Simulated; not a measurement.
Runs of the program on CuF2. It takes space group P-3m1 (No. 164, trigonal). Conventional cell: a = 2.937 Å, b = 2.937 Å, c = 4.737 Å, α = 90.00°, β = 90.00°, γ = 120.00°. Around Cu (site symmetry -3m) lie 6 F at 2.07 Å. F (site symmetry 3m) is surrounded by 3 Cu at 2.07 Å. The cell comes from a database or a generator and needn't be the stable form of this composition.

```tsv
task	level	U	cell	hubbard projectors	double counting	gap on the mesh (eV)	pressure (GPa)	largest force (eV/Å)
relaxation of cell and atoms	BLYP+D3(BJ)	-	relaxed	-	-	none	0.0	-
density of states	LDA+U	Cu d U = 6 eV	as given	ortho-atomic (the default)	fll (the default)	none	(c)	1.15
density of states	LDA+U	Cu d U = 8 eV	as given	ortho-atomic (the default)	fll (the default)	none	-7.0	(a)
density of states	LDA+U	Cu d U = 3 eV	as given	ortho-atomic (the default)	fll (the default)	none	-9.0	1.33
density of states	LDA	-	as given	-	-	none	(b)	1.47
```

Alike in all rows: potentials or basis built-in PAW; no spin polarisation; k mesh 10 × 10 × 6; cutoff (eV) 420; smearing fermi-dirac 0.05 eV.

**Question.** Fill in the values left out.

**Answer.** (a) 1.01; (b) -9.5; (c) -8.0.

Caveats: an odd number of electrons without spin polarisation forces a metal; a magnetic or distorted state may lie lower; the run has no spin polarisation; the PAW data sets come from PBE, with cores solved anew for the run's functional, which leaves a small shift of forces and pressure; U without spin polarisation on a metal has little footing (some runs); semilocal functionals often make such compounds metallic where correlation or magnetic order opens a gap, which also shifts bond lengths (some runs); the plane-wave basis is chosen anew once the cell has moved, so the energies of steps on either side of that aren't comparable (some runs).

A gap of «none» marks a metal or a gap under the smearing width.

Time and hardware: 5 timed runs behind this (inputs of 3 atoms) took 3 to 20 s of wall time each (median 4.8 s), on 2 threads of AMD EPYC 7R43 (Zen 3). Among them: BLYP+D3(BJ) cell relaxation, 20 s. Launch command: `dft run input.yaml --threads 2 --pin off --max-ram 5632MiB --backend cpu --events-out ev --progress --plain --runs-dir out`. The hosts were shared, and the program was a development build.
